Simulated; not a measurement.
# CuF2 (C2/m): further runs

Aim: see how the results for CuF2 move with the level of theory and the settings. Levels: LDA+U, PBEsol+U. Tasks: single point.

Program: an electronic-structure code. These are calculated values, not measurements. Logs are shortened: lines on timing, memory, paths and dates and some standing lists are left out, and cuts for length are marked.

**1. The crystal as given**

The structure is monoclinic, space group C2/m (No. 12). Conventional cell: a = 5.188 Å, b = 3.180 Å, c = 3.658 Å, α = 90.00°, β = 90.04°, γ = 90.00°. Cu (site symmetry 2/m) is surrounded by 6 F at 1.93 to 2.14 Å. Around F (site symmetry m) lie 3 Cu at 1.93 to 2.14 Å.

The cell comes from a database or a generator and needn't be the stable form of this composition.

**2. Single point, LDA+U, collinear spin, program default start**

File input.yaml:

```yaml
crystal:
  lattice:
    - [2.59394584, -1.5901404, 0.0]
    - [2.59394584, 1.5901404, 0.0]
    - [-0.00255377, 0.0, 3.65800758]
  atoms:
    - { symbol: Cu, position: [0.0, 0.0, 0.0] }
    - { symbol: F, position: [0.6879, 0.6879, 0.2889] }
    - { symbol: F, position: [0.3121, 0.3121, 0.7111] }
hamiltonian:
  xc: lda
  pseudopotentials: { kind: paw }
  hubbard: { sites: [{ species: Cu, l: d, u_eff: 3.0 }] }
magnetization:
  spin_polarized: true
kpoints:
  mp_grid: { grid: [7, 7, 5] }
scf:
  occupations: { method: gaussian, width: 0.05 }
output:
  forces: true
  stress: true
  eigenvalues: true
```

Potentials or basis: built-in PAW.

Launch:

```bash
> dft run input.yaml --threads 2 --pin off --max-ram 5632MiB --backend cpu --events-out ev --progress --plain --runs-dir out
```

Standard output:

```text
Warning: RAYON_NUM_THREADS=2 ignored (pool sized by the plan → 2); use --threads N
Cu: projections on atomic orbitals take those of the free atom [Ne] 3s2 3p6 3d10 4s1, of charge +0.00 (hamiltonian.pseudopotentials.projection_atoms); the dataset's partial waves leave at most 2.0e-6 of an orbital's norm unspanned inside its sphere
F: projections on atomic orbitals take those of the free atom [He] 2s2 2p5, of charge +0.00 (hamiltonian.pseudopotentials.projection_atoms); the dataset's partial waves leave at most 1.6e-8 of an orbital's norm unspanned inside its sphere
Engine: dft, x86_64-unknown-linux-gnu
Pseudopotentials: kind: paw
Pseudopotential: Cu, paw, valence charge 19, recommended cutoff 420 eV (normal), Cu.paw
Pseudopotential: F, paw, valence charge 7, recommended cutoff 420 eV (normal), F.paw
Functional definition: SPW92
  exchange = slater_x
  correlation = pw_c
Crystal: 3 atoms, lattice volume = 30.177 Å³
Basis set: ecut = 420 eV, 561 PW (Γ)
Bands: 21, of which v1, the nominal top of the filled ones, is band 17 counted from 1 (16 counted from 0)
Symmetry: 4 space group operations
Space group: C2/m (ITA 12), of the structure as read, at distance tolerance 3.1e-5 Å
k-points: 72 of 245
Non-local potential: Cu, projectors of the file, l = 0: 3, l = 1: 2, l = 2: 3, l = 3: 1
Non-local potential: F, projectors of the file, l = 0: 2, l = 1: 2, l = 2: 1
PAW form: soft (Blöchl's): semilocal exchange-correlation on the pseudo side does not see the compensation charge
PAW frozen core: Cu, regenerated for the run's functional, and the local potential with it (the file was generated under x = pbe(κ = 0.804, μ = 0.2195149727645171), c = pbe(β = 0.06672455060314922))
PAW frozen core: F, regenerated for the run's functional, and the local potential with it (the file was generated under x = pbe(κ = 0.804, μ = 0.2195149727645171), c = pbe(β = 0.06672455060314922))
PAW one-centre angular grid: Cu, 590 points (default); XC on 64 Gauss nodes
PAW one-centre angular grid: F, 110 points (default); XC on 64 Gauss nodes
Initial density: superposition of atomic densities (chi_scale 0.1, normalization cell, long waves kept (reshape's long-wave potential 0.07 eV rms))
Initial wavefunctions: pseudopotential atomic-orbital guess
Functional: x = slater, c = lda
SCF iter   1: F=—  HF=-8146.920180 eV  |F-HF|=—  |Δ(HF+E_count)|=         —  Δρ=1.63e-1 (↑1.63e-1 ↓1.63e-1)  dr2=2.69e1  dr2_m=0.00e0  M=0.000 μB ∫|m|=0.000 μB  β_m=0.30  ethr=3.10e-3  ⟨swp⟩=5.2  Hψ=6336  notcnv=0
preconditioner: auto → none  [metal: Δε(μ)=0.047 eV  Ē_g=17.241 eV  σ=0.050 eV  W_gap=0.49  n_scr=8 (ndim 8)  ℏωp=33.8 eV  f_vac=0.015  D(μ)=3.01/eV (n_scr^D=40)  sad-step TF]
SCF iter   2: F=—  HF=-8141.131644 eV  |F-HF|=—  |Δ(HF+E_count)|=    5.79e0  Δρ=5.33e-2 (↑5.33e-2 ↓5.33e-2)  dr2=4.21e0  dr2_m=0.00e0  M=0.000 μB ∫|m|=0.000 μB  β_m=0.35  ethr=3.10e-3  ⟨swp⟩=3.1  Hψ=3900  notcnv=0  defer=6
SCF iter   3: F=—  HF=-8140.047834 eV  |F-HF|=—  |Δ(HF+E_count)|=    1.08e0  Δρ=9.33e-2 (↑5.85e-2 ↓9.33e-2)  dr2=6.78e-1  dr2_m=1.25e0  M=1.000 μB ∫|m|=1.001 μB  ethr=3.10e-3  ⟨swp⟩=3.1  Hψ=3084  notcnv=0  defer=5
Mixer restart at iter 3: flushing history
SCF iter   4: F=—  HF=-8140.286104 eV  |F-HF|=—  |Δ(HF+E_count)|=         —  Δρ=5.15e-2 (↑3.91e-2 ↓5.15e-2)  dr2=9.43e-1  dr2_m=2.06e-2  M=1.000 μB ∫|m|=1.027 μB  β_m=0.35  ethr=2.05e-3  ⟨swp⟩=3.8  Hψ=6378  notcnv=0  defer=9
SCF iter   5: F=—  HF=-8140.511519 eV  |F-HF|=—  |Δ(HF+E_count)|=   2.25e-1  Δρ=3.32e-2 (↑1.26e-2 ↓3.32e-2)  dr2=5.27e-1  dr2_m=5.18e-2  M=1.000 μB ∫|m|=1.027 μB  β_m=0.33  ethr=2.05e-3  ⟨swp⟩=2.6  Hψ=6379  notcnv=0  defer=57
SCF iter   6: F=—  HF=-8140.559686 eV  |F-HF|=—  |Δ(HF+E_count)|=   4.82e-2  Δρ=3.59e-2 (↑1.46e-2 ↓3.59e-2)  dr2=3.26e-1  dr2_m=3.74e-2  M=1.000 μB ∫|m|=1.034 μB  β_m=0.19  ethr=1.60e-3  ⟨swp⟩=2.2  Hψ=5363  notcnv=0  defer=51
SCF iter   7: F=—  HF=-8140.683364 eV  |F-HF|=—  |Δ(HF+E_count)|=   1.24e-1  Δρ=2.20e-2 (↑6.53e-3 ↓2.20e-2)  dr2=8.79e-2  dr2_m=2.02e-2  M=1.000 μB ∫|m|=1.035 μB  β_m=0.49  ethr=9.88e-4  ⟨swp⟩=2.4  Hψ=5057  notcnv=0  defer=55
SCF iter   8: F=—  HF=-8140.832918 eV  |F-HF|=—  |Δ(HF+E_count)|=   1.50e-1  Δρ=4.11e-3 (↑1.45e-3 ↓4.11e-3)  dr2=1.70e-3  dr2_m=1.15e-3  M=1.000 μB ∫|m|=1.035 μB  β_m=0.60  ethr=2.66e-4  ⟨swp⟩=2.8  Hψ=5868  notcnv=0  defer=62
SCF iter   9: F=—  HF=-8140.841456 eV  |F-HF|=—  |Δ(HF+E_count)|=   8.54e-3  Δρ=1.18e-3 (↑6.19e-4 ↓1.18e-3)  dr2=1.59e-4  dr2_m=1.56e-4  M=1.000 μB ∫|m|=1.034 μB  β_m=0.66  ethr=5.15e-6  ⟨swp⟩=2.0  Hψ=6662  notcnv=0  defer=64
SCF iter  10: F=—  HF=-8140.841455 eV  |F-HF|=—  |Δ(HF+E_count)|=   8.77e-7  Δρ=9.15e-4 (↑2.63e-4 ↓9.15e-4)  dr2=2.01e-4  dr2_m=5.96e-5  M=1.000 μB ∫|m|=1.033 μB  β_m=0.62  ethr=4.82e-7  ⟨swp⟩=2.0  Hψ=5315  notcnv=0  defer=64
SCF iter  11: F=—  HF=-8140.841432 eV  |F-HF|=—  |Δ(HF+E_count)|=   2.30e-5  Δρ=3.00e-4 (↑8.24e-5 ↓3.00e-4)  dr2=1.96e-5  dr2_m=6.15e-6  M=1.000 μB ∫|m|=1.033 μB  β_m=0.63  ethr=4.82e-7  ⟨swp⟩=2.3  Hψ=4728  notcnv=0  defer=64
SCF iter  12: F=—  HF=-8140.841433 eV  |F-HF|=—  |Δ(HF+E_count)|=   8.00e-7  Δρ=5.68e-5 (↑2.17e-5 ↓5.68e-5)  dr2=4.02e-7  dr2_m=2.94e-7  M=1.000 μB ∫|m|=1.033 μB  β_m=0.81  ethr=5.93e-8  ⟨swp⟩=2.1  Hψ=4111  notcnv=0  defer=64
SCF iter  13: F=—  HF=-8140.841434 eV  |F-HF|=—  |Δ(HF+E_count)|=   4.48e-7  Δρ=2.27e-5 (↑3.46e-6 ↓2.27e-5)  dr2=1.09e-7  dr2_m=3.19e-8  M=1.000 μB ∫|m|=1.033 μB  β_m=0.91  ethr=3.03e-10  ⟨swp⟩=6.7  Hψ=14084  notcnv=0
SCF iter  14: F=-8140.841434 eV  HF=-8140.841434 eV  |F-HF|=8.49e-9  |Δ(HF+E_count)|=   7.00e-8  Δρ=5.35e-6 (↑2.20e-6 ↓5.35e-6)  dr2=2.24e-9  dr2_m=2.81e-9  M=1.000 μB ∫|m|=1.033 μB  ethr=3.03e-10  ⟨swp⟩=3.5  Hψ=8799  notcnv=0
SCF 1 converged in 14 iterations: F = -8140.841434 eV  dr2 = 2.24e-9
SCF converged after 14 iterations
Magnetization: 1.0000 μB (17.0000 up, 16.0000 down)
Absolute magnetization: 1.0272 μB (∫|ρ↑−ρ↓|, with the PAW one-centre terms)
Spin contamination: 0.0006 ħ² per cell (⟨S²⟩ above its minimum at these occupations)
Per-site moments (μB) at R_I (Å): [(0.7002375877019008, 0.7978255574339865), (0.13900958593289414, 0.7978255574339865), (0.13900958593289414, 0.7978255574339866)]
Free energy (F): -8140.841434 eV
Harris-Foulkes:  -8140.841434 eV  (|F-HF|=8.49e-9)
Internal energy: -8140.841434 eV  (E = F + TS)
E sigma→0 (E₀):  -8140.841434 eV
Fermi energy:    7.193233 eV
--- Per-component energies (eV) ---
  E_band       = -555.550013
  E_kinetic    = 704.309185
  E_local      = -5818.978222  (includes V_loc(G=0)·N_el)
  E_nonlocal   = 547.558677
  E_hartree    = 2460.747510
  E_xc         = -242.096685
  E_vxc        = -313.561545  (∫ρ·V_xc dr)
  E_hubbard    = 0.366160  (on-site DFT+U / exact-exchange correction)
  E_vhub       = -13.198892  (the Hubbard potential's part of the band-sum identity)
  E_paw        = -1966.852402  (= ΣΔE_a)
  E_vpaw       = -583.176340  (= ΣTr[D̂ρ^β])
  E_aug_tail   = 0.004306  (compensation charges beyond the density's cutoff)
  E_ewald      = -3826.576125
  E_core_change = 0.676164  (= ΣΔE_core)
  E_smearing   = -0.000000  (= −TS)
  E_closure    = -0.000000  (closes the sum)
  Σ components = -8140.841434   (vs F -8140.841434, Δ=0.00e0)
--- Forces (eV/Å), atoms counted from 1 ---
  atom   1  Cu    -0.00000000     0.00000000     0.00000000
  atom   2  F      0.13399518     0.00000000    -1.84629553
  atom   3  F     -0.13399518    -0.00000000     1.84629553
  max |Σ_I F_I| component: 2.78e-17 eV/Å
--- Stress (GPa, compression-positive) ---
      -11.862964       0.000000       5.277367
        0.000000       0.782361       0.000000
        5.277133       0.000000      -2.629994
  P = ⅓ Tr σ = -4.5702 GPa (-45.702 kbar)
--- Band table (eV; the first three rows and the last of 144) ---
  k-point 0 ↑: bands = ["-104.1929", "-62.9954", "-61.5589", "-61.3885", "-15.5976", "-13.9110", "0.7706", "1.2051", "1.7385", "3.8339", "3.9688", "4.1241", "4.7996", "4.9062", "5.3554", "5.8436", "5.9935", "10.3330", "17.0385", "22.1777", "23.6065"]
  k-point 1 ↑: bands = ["-104.1930", "-62.9955", "-61.5589", "-61.3886", "-15.4584", "-14.0781", "0.9022", "1.3244", "1.8589", "3.8138", "3.9218", "4.0375", "4.5130", "4.6791", "4.8623", "5.9753", "6.2798", "11.1259", "16.5291", "22.3891", "23.9682"]
  k-point 2 ↑: bands = ["-104.1933", "-62.9956", "-61.5589", "-61.3888", "-15.1074", "-14.4731", "1.0319", "1.7865", "2.1048", "3.5339", "3.7826", "3.8986", "3.9852", "4.0819", "4.7767", "6.1439", "6.5831", "12.7000", "15.1985", "22.8743", "24.4261"]
  k-point 71 ↓: bands = ["-103.2934", "-61.6352", "-60.9104", "-60.8189", "-14.4133", "-14.0590", "1.2817", "1.7371", "2.4753", "3.3094", "4.0975", "4.1651", "4.5362", "4.7334", "5.2496", "6.6055", "7.8320", "16.0083", "17.2773", "19.3706", "20.5677"]
Occupation matrices written to <dir>
```

It took 4.4 s on 2 threads of AMD EPYC 7R43 (Zen 3), shared host; peak memory 0.43 GiB.

What came out:

- Free energy: -8140.8414 eV
- Pressure: -4.6 GPa
- Largest force: 1.851 eV/Å
- Band gap on the k mesh: 0.39 eV, indirect (least direct gap 0.84 eV)
- Net moment: 1.00 μB per cell
- Absolute moment: 1.03 μB per cell
- Site moments: Cu +0.70; F +0.14 μB

Forces in eV/Å, atoms in the order of the input:
```
Cu   0.000  0.000  0.000
F    0.134  0.000 -1.846
F   -0.134  0.000  1.846
```

Stress tensor (GPa, compression positive):
```
-11.86   0.00   5.28
  0.00   0.78   0.00
  5.28   0.00  -2.63
```

Eigenvalues of the final occupation matrices:
```tsv
site	spin	trace	eigenvalues
site 1	1	4.98	0.99 1.00 1.00 1.00 1.00
site 1	2	4.30	0.32 0.99 1.00 1.00 1.00
```

Caveat: the magnetic or orbital state may not be the lowest; odd divisions of the mesh miss points on the zone boundary, where band edges often lie, so the gap on the mesh can be too wide; the pressure holds a Pulay correction of +1.2 GPa for the finite cutoff; a cell with one magnetic atom can't hold antiferromagnetic order, which such compounds often take; the PAW data sets come from PBE, with cores solved anew for the run's functional, which leaves a small shift of forces and pressure; forces of over 1 eV/Å show positions far from the minimum, so gaps and moduli don't describe the material at rest.

**3. Single point, PBEsol+U, collinear spin, ferromagnetic start**

Changes to input.yaml since step 2:

```diff
@@ -6,3 +6,3 @@
   atoms:
-    - { symbol: Cu, position: [0.0, 0.0, 0.0] }
+    - { symbol: Cu, position: [0.0, 0.0, 0.0], spin: 2.0 }
     - { symbol: F, position: [0.6879, 0.6879, 0.2889] }
@@ -10,7 +10,9 @@
 hamiltonian:
-  xc: lda
+  xc: pbesol
   pseudopotentials: { kind: paw }
-  hubbard: { sites: [{ species: Cu, l: d, u_eff: 3.0 }] }
+  hubbard: { sites: [{ species: Cu, l: d, u_eff: 8.0 }] }
 magnetization:
   spin_polarized: true
+  initial_magnetization: 2.0
+  spin_locking: { lock_magnetization: hard }
 kpoints:
```

Potentials or basis: built-in PAW.

Launch:

```bash
> dft run input.yaml --threads 2 --pin off --max-ram 5632MiB --backend cpu --events-out ev --progress --plain --runs-dir out
```

It took 17 s on 2 threads of AMD EPYC 7R43 (Zen 3), shared host; peak memory 0.74 GiB.

The run converged. Its results:

```yaml
Free_energy: -8183.2951 eV
Pressure: 19.3 GPa
Largest_force: 0.365 eV/Å
Net_moment: 2.00 μB per cell
Absolute_moment: 2.00 μB per cell
Site_moments: Cu +0.95; F +0.36 μB
```

Forces in eV/Å, atoms in the order of the input:
```
Cu   0.000  0.000  0.000
F   -0.364  0.000 -0.033
F    0.364  0.000  0.033
```

Stress tensor (GPa, compression positive):
```
20.58  0.00 -3.20
 0.00 17.21  0.00
-3.20  0.00 20.14
```

Eigenvalues of the final occupation matrices:
| site | spin | trace | eigenvalues |
| --- | --- | --- | --- |
| site 1 | 1 | 4.98 | 0.99 1.00 1.00 1.00 1.00 |
| site 1 | 2 | 4.11 | 0.19 0.93 0.99 1.00 1.00 |

Caveat: the magnetic or orbital state may not be the lowest; the pressure holds a Pulay correction of +1.0 GPa for the finite cutoff; the total moment is fixed, so each spin has its own Fermi level; a cell with one magnetic atom can't hold antiferromagnetic order, which such compounds often take; the PAW data sets come from PBE, with cores solved anew for the run's functional, which leaves a small shift of forces and pressure; the thresholds are loose for stress.

**4. Single point, LDA+U, collinear spin, random start**

File input.yaml:

```yaml
crystal:
  lattice:
    - [2.59394584, -1.5901404, 0.0]
    - [2.59394584, 1.5901404, 0.0]
    - [-0.00255377, 0.0, 3.65800758]
  atoms:
    - { symbol: Cu, position: [0.0, 0.0, 0.0], spin: 0.24 }
    - { symbol: F, position: [0.6879, 0.6879, 0.2889] }
    - { symbol: F, position: [0.3121, 0.3121, 0.7111] }
hamiltonian:
  xc: lda
  pseudopotentials: { kind: paw }
  hubbard: { sites: [{ species: Cu, l: d, u_eff: 3.0 }] }
magnetization:
  spin_polarized: true
kpoints:
  mp_grid: { grid: [7, 7, 5] }
scf:
  occupations: { method: gaussian, width: 0.05 }
output:
  forces: true
  stress: true
  eigenvalues: true
  write_density: true
  write_potential: true
  elf: true
  volumetric_format: npy
```

Launch:

```bash
> dft run input.yaml --threads 2 --pin off --max-ram 5632MiB --backend cpu --events-out ev --progress --plain --runs-dir out
```

It took 5.1 s on 2 threads of AMD EPYC 7R43 (Zen 3), shared host; peak memory 0.43 GiB.

Results (log left out):

```
Free energy            : -8140.8414 eV
Pressure               : -4.6 GPa
Largest force          : 1.851 eV/Å
Band gap on the k mesh : 0.39 eV, indirect (least direct gap 0.84 eV)
Net moment             : 1.00 μB per cell
Absolute moment        : 1.03 μB per cell
Site moments           : Cu +0.70; F +0.14 μB
```

Forces in eV/Å, atoms in the order of the input:
```
Cu   0.000  0.000  0.000
F    0.134  0.000 -1.846
F   -0.134  0.000  1.846
```

Stress tensor (GPa, compression positive):
```
-11.86   0.00   5.28
  0.00   0.78   0.00
  5.28   0.00  -2.63
```

Levels at points of the mesh, in eV from the valence-band top:
Spin up:
```tsv
k point	band 14	band 15	band 16	band 17	band 18	band 19	band 20	band 21
(0.00, 0.00, 0.00)	-2.09	-1.64	-1.15	-1.00	3.34	10.04	15.18	16.61
```
Spin down:
```tsv
k point	band 13	band 14	band 15	band 16	band 17	band 18	band 19	band 20
(0.00, 0.00, 0.00)	-1.86	-1.65	-1.40	-0.56	0.92	3.54	10.10	15.28
```

Eigenvalues of the final occupation matrices:
| site | spin | trace | eigenvalues |
| --- | --- | --- | --- |
| site 1 | 1 | 4.98 | 0.99 1.00 1.00 1.00 1.00 |
| site 1 | 2 | 4.30 | 0.32 0.99 1.00 1.00 1.00 |

Caveat: the magnetic or orbital state may not be the lowest; odd divisions of the mesh miss points on the zone boundary, where band edges often lie, so the gap on the mesh can be too wide; the pressure holds a Pulay correction of +1.2 GPa for the finite cutoff; a cell with one magnetic atom can't hold antiferromagnetic order, which such compounds often take; the PAW data sets come from PBE, with cores solved anew for the run's functional, which leaves a small shift of forces and pressure; forces of over 1 eV/Å show positions far from the minimum, so gaps and moduli don't describe the material at rest. A k mesh can miss the band edges.

(Part 1 of 2 ends here.)
